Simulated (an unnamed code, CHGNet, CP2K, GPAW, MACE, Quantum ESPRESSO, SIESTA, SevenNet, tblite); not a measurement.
# Running C(111) slab, H on the bottom face (99 atoms) with SIESTA

Aim: run C(111) slab, H on the bottom face (99 atoms) in SIESTA and see how near its forces come to a plane-wave reference.

Main program and level: SIESTA 5.4.2; the method is named at each step.

## 1. The starting structure

The cell holds 99 atoms: 90 C and 9 H. Its edges and angles: a = 7.567 Å, b = 7.567 Å, c = 21.842 Å, α = 90.0°, β = 90.0°, γ = 120.0°. It derives from C (diamond-structure). Diamond-structure C (a = 3.567 Å), (111) slab of 10 atomic planes, 3 x 3 surface cells, H on the broken bonds of the bottom face, 12 Å of vacuum; displaced by a Gaussian of 0.02 Å. Then every atom was moved at random, 0.03 Å r.m.s. a Cartesian component (hydrogen 0.6 of that). Regions: slab, 90 atoms (90 C); hydrogen, 9 atoms (9 H). Vacuum lies along c.

The yardstick, on the same geometry:

| Quantity | Value |
| --- | --- |
| method | Kohn-Sham DFT, PBE, SSSP efficiency 1.3.0 pseudopotentials, plane waves (Quantum ESPRESSO 7.5); sssp-pbe-1.3.0-efficiency, cutoffs 45/360 Ry, Γ point |
| r.m.s. force component | 1.864 eV/Å |
| longest force | 6.662 eV/Å |
| time | 3.4 min on 4 MPI ranks of Intel Xeon 6975P-C (Granite Rapids), shared host |
| CPU time | 14 min |

## 2. PBE, DZP, shift 0.01 Ry, mesh 300 Ry

Method: Kohn-Sham DFT, PBE, PseudoDojo 0.4.1 norm-conserving pseudopotentials (converted to PSML), numerical atomic orbitals (DZP), diagonalisation.

The .psml files are PseudoDojo norm-conserving potentials that we converted to this format, checked against plane waves on the same files for H, C, O, Si, Ge and Ca alone.

The input, input.fdf:

```
SystemLabel cell
NumberOfAtoms 99
NumberOfSpecies 2
%block ChemicalSpeciesLabel
  1 6 C
  2 1 H
%endblock ChemicalSpeciesLabel
LatticeConstant 1.0 Ang
%block LatticeVectors
  7.56675 0.00000 0.00000
  -3.78337 6.55300 0.00000
  0.00000 0.00000 21.84249
%endblock LatticeVectors
PAO.BasisSize DZP
PAO.EnergyShift 0.01 Ry
XC.Functional GGA
XC.Authors PBE
MeshCutoff 300 Ry
%block kgrid_Monkhorst_Pack
  1 0 0 0.0
  0 1 0 0.0
  0 0 1 0.0
%endblock kgrid_Monkhorst_Pack
SolutionMethod diagon
OccupationFunction FD
ElectronicTemperature 580 K
SCF.Mixer.Method Pulay
SCF.Mixer.Weight 0.05
SCF.Mixer.History 8
SCF.Mix Hamiltonian
MaxSCFIterations 300
SCF.DM.Tolerance 1e-04
SCF.H.Tolerance 1.0e-3 eV
WriteForces T
Write.HirshfeldPop T
Write.VoronoiPop T
Write.DM F
Write.H F
XML.Write F
AtomicCoordinatesFormat Fractional
%block AtomicCoordinatesAndAtomicSpecies
  0.44636 0.89411 0.34786 1
  0.33013 0.99984 0.32526 1
  0.22707 0.77544 0.44035 1
  0.44745 0.88750 0.42004 1
  0.33636 0.00123 0.53707 1
  0.23237 0.78501 0.51323 1
  0.45634 0.89776 0.62978 1
  0.33281 0.00496 0.60934 1
  0.22779 0.77845 0.72427 1
  0.44933 0.89462 0.70346 1
  0.44464 0.55423 0.34876 1
  0.33867 0.66938 0.32470 1
  0.22001 0.44161 0.44576 1
  0.44718 0.55315 0.41919 1
  0.33619 0.67145 0.53821 1
  0.22291 0.43784 0.51390 1
  0.44463 0.55449 0.63259 1
  0.32612 0.66530 0.60389 1
  0.22412 0.44937 0.72313 1
  0.43960 0.55281 0.69937 1
  0.78039 0.88816 0.34731 1
  0.66348 0.00142 0.32740 1
  0.55356 0.77782 0.44353 1
  0.77210 0.88303 0.41939 1
  0.66589 0.00936 0.53981 1
  0.54470 0.77735 0.51205 1
  0.77352 0.89066 0.63134 1
  0.67437 0.99733 0.60632 1
  0.55949 0.78005 0.72349 1
  0.77545 0.86972 0.70032 1
  0.44563 0.21985 0.34777 1
  0.33358 0.33958 0.32365 1
  0.22086 0.11683 0.43764 1
  0.43873 0.21910 0.41806 1
  0.33673 0.33788 0.53510 1
  0.23041 0.11308 0.51556 1
  0.44657 0.22476 0.62875 1
  0.33085 0.32916 0.61092 1
  0.22357 0.11716 0.72571 1
  0.44028 0.21216 0.70166 1
  0.78342 0.55937 0.34943 1
  0.66403 0.66589 0.32520 1
  0.55072 0.44068 0.44206 1
  0.77332 0.55323 0.41909 1
  0.66162 0.66132 0.53533 1
  0.55678 0.45034 0.51322 1
  0.77853 0.56398 0.62969 1
  0.68319 0.67264 0.60939 1
  0.55745 0.44392 0.72489 1
  0.77318 0.55025 0.69845 1
  0.11189 0.88858 0.34600 1
  0.00505 0.00088 0.32594 1
  0.88352 0.77600 0.44250 1
  0.11219 0.89400 0.41992 1
  0.99893 0.99620 0.53720 1
  0.88303 0.77797 0.51373 1
[... 39 atom lines left out ...]
  0.00269 0.00272 0.27500 2
  0.66980 0.33462 0.27428 2
  0.99595 0.66303 0.27675 2
  0.00341 0.33123 0.27640 2
%endblock AtomicCoordinatesAndAtomicSpecies
```

Launch:

```bash
> OMP_NUM_THREADS=1 mpirun -np 2 siesta < input.fdf > output.txt
```

Log:

```text
Version         : 5.4.2
reinit: System Name:
reinit: System Label: cell
initatom: Reading input for the pseudopotentials and atomic orbitals ----------
Species number:   1 Atomic number:    6 Label: C
Species number:   2 Atomic number:    1 Label: H
Ground state valence configuration (from tables):   2s02  2p02  3d00  4f00
Ground state valence configuration (from tables):   1s01  2p00  3d00  4f00
---- Processing specs for species: C
GGA--PBE XC_GGA_X_PBE--XC_GGA_C_PBE pb
---- Processing specs for species: H
GGA--PBE XC_GGA_X_PBE--XC_GGA_C_PBE pb
C pseudopotential only contains V_ls up to l=1 -- lmxkb reset.
H pseudopotential only contains V_ls up to l=1 -- lmxkb reset.
Using PAO.SplitTailNorm
%block ChemicalSpeciesLabel
    1    6 C                       # Species index, atomic number, species label
    2    1 H                       # Species index, atomic number, species label
%endblock ChemicalSpeciesLabel
%block PAO.Basis                 # Define Basis set
C                     2                    # Species label, number of l-shells
 n=2   0   2                         # n, l, Nzeta
   4.484      3.048
   1.000      1.000
 n=2   1   2 P   1                   # n, l, Nzeta, Polarization, NzetaPol
   5.436      3.692
   1.000      1.000
H                     1                    # Species label, number of l-shells
 n=1   0   2 P   1                   # n, l, Nzeta, Polarization, NzetaPol
   5.233      3.529
   1.000      1.000
%endblock PAO.Basis
coor:   Atomic-coordinates input format  =     Fractional
siesta: System type = slab
initatomlists: Number of atoms, orbitals, and projectors:     99  1215   765
siesta: ******************** Simulation parameters ****************************
Total number of electrons:   369.000000
Total ionic charge:   369.000000
 Kpoints in:            1 . Kpoints trimmed:            1
siesta: k-grid: Number of k-points = 1
siesta: k-points from Monkhorst-Pack grid
siesta: k-cutoff (effective) =     3.783 Ang
siesta: k-point supercell and displacements
siesta: k-grid:     1     0     0      0.000
siesta: k-grid:     0     1     0      0.000
siesta: k-grid:     0     0     1      0.000
                     ====================================
                        Single-point calculation
                     ====================================
outcell: Unit cell vectors (Ang):
        7.566750    0.000000    0.000000
       -3.783370    6.553000    0.000000
        0.000000    0.000000   21.842490
outcell: Cell vector modules (Ang)   :    7.566750    7.566749   21.842490
outcell: Cell angles (23,13,12) (deg):     90.0000     90.0000    120.0000
outcell: Cell volume (Ang**3)        :   1083.0580
Gamma-point calculation with multiply-connected orbital pairs
Folding of H and S implicitly performed
Gamma-point calculation with multiply-connected orbital pairs
Folding of H and S implicitly performed
new_DM -- step:     1
Initializing Density Matrix...
Attempting to read DM from file... Failed...
DM filled with atomic data:
InitMesh: MESH = 72 x 72 x 240 = 1244160
InitMesh: Mesh cutoff (required, used) =   300.000   333.647 Ry
stepf: Fermi-Dirac step function
        iscf     Eharris(eV)        E_KS(eV)     FreeEng(eV)     dDmax    Ef(eV) dHmax(eV)
   scf:    1   -14581.895994   -14814.257132   -14814.530351  1.869721 -5.672547 11.904643
   scf:    2   -14806.731377   -14819.609880   -14819.961844  0.602564 -5.465385  9.198565
   scf:    3   -14817.157711   -14822.802826   -14823.188148  0.575664 -5.338962  6.920235
   scf:    4   -14823.734345   -14824.752470   -14825.159707  0.335657 -5.108991  4.990325
   scf:    5   -14824.859126   -14825.442545   -14825.861031  0.253640 -4.977801  3.870318
   scf:    6   -14824.021449   -14825.559020   -14825.975335  0.276243 -4.857024  4.021906
[...]
scf:   36   -14827.978122   -14827.978124   -14828.416372  0.000129 -3.969407  0.001035
   scf:   37   -14827.978127   -14827.978125   -14828.416372  0.000167 -3.969455  0.000913
   scf:   38   -14827.978132   -14827.978129   -14828.416372  0.000082 -3.969475  0.000520
SCF Convergence by DM+H criterion
max |DM_out - DM_in|         :     0.0000824297
max |H_out - H_in|      (eV) :     0.0005203552
SCF cycle converged after 38 iterations
Using DM_out to compute the final energy and forces
siesta: E_KS(eV) =           -14827.9781
siesta: E_KS - E_eggbox =    -14827.9781
siesta: Atomic forces (eV/Ang):
     1   -0.026822   -1.691533    0.037511
     2    1.339600    0.394478    1.384964
     3   -1.613921    1.885882    1.955640
     4   -0.948749    0.767967   -1.803354
     5    0.832600   -0.012476    0.104391
     6   -2.721678   -2.120447   -0.348903
[...]
97    0.027887    0.213685   -0.827084
    98   -0.190948    0.007421   -1.931049
    99   -0.041866   -0.160193   -2.871282
----------------------------------------
   Tot   -0.012700    0.003443    0.000690
----------------------------------------
   Max    6.399768
   Res    1.954347    sqrt( Sum f_i^2 / 3N )
----------------------------------------
   Max    6.399768    constrained
Stress tensor Voigt[x,y,z,yz,xz,xy] (kbar):      -85.70      -85.00      -34.48        2.58       -1.34        4.62
(Free)E + p*V (eV/cell)   -14782.1840
Target enthalpy (eV/cell)   -14828.4164
siesta: Program's energy decomposition (eV):
siesta: Ebs     =     -4975.154237
siesta: Eions   =     25673.075405
siesta: Ena     =      6777.052673
siesta: Ekin    =     10402.073773
siesta: Enl     =      -607.293610
siesta: DEna    =      -377.683881
siesta: DUscf   =        30.645810
siesta: Ex      =     -4892.742828
siesta: Ec      =      -486.954660
siesta: Exc     =     -5379.697488
siesta: Eharris =    -14827.978132
siesta: Etot    =    -14827.978129
siesta: FreeEng =    -14828.416372
siesta: Final energy (eV):
siesta:  Band Struct. =   -4975.154237
siesta:       Kinetic =   10402.073773
siesta:       Hartree =  121655.799720
siesta:         Exch. =   -4892.742828
siesta:         Corr. =    -486.954660
siesta:   Exch.-corr. =   -5379.697488
siesta:  Ion-electron = -252766.751308
siesta:       Ion-ion =  111260.597175
siesta:         Total =  -14827.978129
siesta:         Fermi =      -3.969475
siesta: Stress tensor (static) (eV/Ang**3):
siesta:    -0.053491    0.002883   -0.000838
siesta:     0.002883   -0.053051    0.001611
siesta:    -0.000838    0.001611   -0.021519
siesta: Cell volume =       1083.057961 Ang**3
siesta: Pressure (static):
siesta:                Solid            Molecule  Units
siesta:           0.00046492          0.00015503  Ry/Bohr**3
siesta:           0.04268691          0.01423399  eV/Ang**3
siesta:          68.39197091         22.80537127  kBar
    Orbital volume contribution        =          36.477940 eV
    (Free)E + p_basis*V_orbitals       =      -14791.938433 eV
    (Free)Eharris+ p_basis*V_orbitals  =      -14791.938436 eV
siesta: Electric dipole (a.u.)  =    0.000000    0.000000   -3.314449
siesta: Electric dipole (Debye) =    0.000000    0.000000   -8.424489
Hirshfeld Atomic Populations:
Atom #   charge [q] valence [e]  Species
     1     0.014446    3.985554  C
     2    -0.025122    4.025122  C
     3     0.001806    3.998194  C
     4    -0.003159    4.003159  C
     5     0.001169    3.998831  C
     6     0.000450    3.999550  C
[...]
91     0.014118    0.985882  H
    92     0.009926    0.990074  H
    93     0.002513    0.997487  H
    94     0.016300    0.983700  H
    95     0.011906    0.988094  H
    96     0.013608    0.986392  H
[...]
--------------------
 Total    -0.000032
Voronoi Atomic Populations:
Atom #   charge [q] valence [e]  Species
[...]
88    -0.000083    4.000083  C
    89    -0.009743    4.009743  C
    90    -0.010753    4.010753  C
[...]
97     0.010687    0.989313  H
    98     0.012515    0.987485  H
    99     0.006895    0.993105  H
--------------------
 Total    -0.000031
```

Hardware: 2 MPI ranks of Intel Xeon 6975P-C (Granite Rapids), shared host.

Banners, paths, timers and routine set-up lines are dropped from the logs unmarked, and long logs keep their key lines alone; longer cuts are marked.

Numbers from this run, and their distance from the reference:

```
r.m.s. force component                  : 1.954 eV/Å
r.m.s. difference of force components   : 167.4 meV/Å
longest difference of force vectors     : 678.3 meV/Å
force difference over r.m.s. force      : 8.976 %
slope of forces against the reference's : 1.045
correlation of force components         : 0.9973
```

Length of the force difference by element (eV/Å):

| element | atoms | mean | most |
| --- | --- | --- | --- |
| C | 90 | 0.23 | 0.56 |
| H | 9 | 0.51 | 0.68 |

Local excerpt of 9 atoms (numbers count through the whole input) about C48, which bears the longest force among the free atoms; x, y, z are measured from there.

| atom | x | y | z | distance (Å) | bonds | Hirshfeld charge (e) | Fx | Fy | Fz (eV/Å) |
| --- | --- | --- | --- | --- | --- | --- | --- | --- | --- |
| C48 | 0.00 | 0.00 | 0.00 | 0.00 | 4 | 0.01 | -6.40 | -0.66 | -2.85 |
| C47 | 1.13 | -0.71 | 0.44 | 1.41 | 4 | 0.00 | 4.43 | -2.80 | 0.07 |
| C27 | -0.14 | 1.43 | 0.48 | 1.51 | 4 | 0.01 | 3.72 | -0.63 | -1.70 |
| C45 | -0.12 | -0.07 | -1.62 | 1.62 | 4 | 0.00 | -0.35 | 3.16 | 1.57 |
| C17 | -1.36 | -0.77 | 0.51 | 1.64 | 4 | 0.01 | 0.34 | 0.15 | -3.38 |
| C30 | -0.05 | 1.29 | 1.99 | 2.37 | 4 | -0.01 | -3.20 | 4.60 | 4.16 |
| C50 | 1.14 | -0.80 | 1.95 | 2.40 | 4 | -0.02 | 1.30 | 0.79 | 5.54 |
| C58 | 1.10 | 2.17 | -0.06 | 2.43 | 4 | 0.00 | 2.31 | -1.30 | 2.00 |
| C78 | 2.45 | -0.04 | -0.07 | 2.45 | 4 | 0.00 | -1.25 | 0.61 | 1.62 |

Forces lie 9.0 % from the reference's.

## 3. PBE, TZP, shift 0.01 Ry, mesh 300 Ry

Method: Kohn-Sham DFT, PBE, PseudoDojo 0.4.1 norm-conserving pseudopotentials (converted to PSML), numerical atomic orbitals (TZP), diagonalisation.

input.fdf: that of step 2 with these lines changed.

```diff
@@ -13,3 +13,3 @@
 %endblock LatticeVectors
-PAO.BasisSize DZP
+PAO.BasisSize TZP
 PAO.EnergyShift 0.01 Ry
```

Launch:

```bash
> OMP_NUM_THREADS=1 mpirun -np 4 siesta < input.fdf > output.txt
```

Log:

```text
Version         : 5.4.2
reinit: System Name:
reinit: System Label: cell
initatom: Reading input for the pseudopotentials and atomic orbitals ----------
Species number:   1 Atomic number:    6 Label: C
Species number:   2 Atomic number:    1 Label: H
Ground state valence configuration (from tables):   2s02  2p02  3d00  4f00
Ground state valence configuration (from tables):   1s01  2p00  3d00  4f00
---- Processing specs for species: C
GGA--PBE XC_GGA_X_PBE--XC_GGA_C_PBE pb
---- Processing specs for species: H
GGA--PBE XC_GGA_X_PBE--XC_GGA_C_PBE pb
[... lines left out ...]
        iscf     Eharris(eV)        E_KS(eV)     FreeEng(eV)     dDmax    Ef(eV) dHmax(eV)
[... lines left out ...]
SCF Convergence by DM+H criterion
[... lines left out ...]
SCF cycle converged after 36 iterations
[... lines left out ...]
   Max    6.285349
[... lines left out ...]
   Max    6.285349    constrained
Stress tensor Voigt[x,y,z,yz,xz,xy] (kbar):      -80.14      -79.52      -29.20        2.58       -1.31        4.54
[... lines left out ...]
siesta: FreeEng =    -14830.459601
[... lines left out ...]
siesta:         Fermi =      -3.984177
siesta: Stress tensor (static) (eV/Ang**3):
siesta:    -0.050019    0.002832   -0.000816
siesta:     0.002832   -0.049635    0.001608
siesta:    -0.000816    0.001608   -0.018226
siesta: Cell volume =       1083.057961 Ang**3
siesta: Pressure (static):
siesta:                Solid            Molecule  Units
siesta:           0.00042796          0.00013437  Ry/Bohr**3
siesta:           0.03929337          0.01233706  eV/Ang**3
siesta:          62.95491212         19.76614639  kBar
    Orbital volume contribution        =          45.269238 eV
    (Free)E + p_basis*V_orbitals       =      -14785.190362 eV
    (Free)Eharris+ p_basis*V_orbitals  =      -14785.190368 eV
siesta: Electric dipole (a.u.)  =    0.000000    0.000000   -3.337089
siesta: Electric dipole (Debye) =    0.000000    0.000000   -8.482034
Hirshfeld Atomic Populations:
Atom #   charge [q] valence [e]  Species
     1     0.014240    3.985760  C
     2    -0.024762    4.024762  C
     3     0.001800    3.998200  C
[...]
91     0.014238    0.985762  H
    92     0.010204    0.989796  H
    93     0.002847    0.997153  H
[...]
--------------------
 Total    -0.000047
Voronoi Atomic Populations:
Atom #   charge [q] valence [e]  Species
[...]
89    -0.010152    4.010152  C
    90    -0.010219    4.010219  C
[...]
98     0.013113    0.986887  H
    99     0.007481    0.992519  H
--------------------
 Total    -0.000046
```

Compared with the plane-wave run:

- r.m.s. force component: 1.927 eV/Å
- r.m.s. difference of force components: 137.5 meV/Å
- longest difference of force vectors: 587.2 meV/Å
- force difference over r.m.s. force: 7.375 %
- slope of forces against the reference's: 1.031
- correlation of force components: 0.9979

Against the first run (9.0 %), the force difference from the reference is 7.4 %, with 1584 basis functions against 1215: the larger basis brings the forces nearer.

The difference per atom is largest on H (0.45 eV/Å on average, against 0.18 on C).

[end of part 1 of 2]

[Also dropped from logs without a mark: logging warnings of Python, and SIESTA's first energy breakdown and zero terms.]

[Logs are printed without paths, hosts, clocks, repeated set-up lines and the standing remarks that a program may print on its own settings, such as how far it seeks lower states.]

[Hosts, paths, dates, database ids (printed as entryN), source tags and the programs' standing remarks are cut or masked in the printed files.]
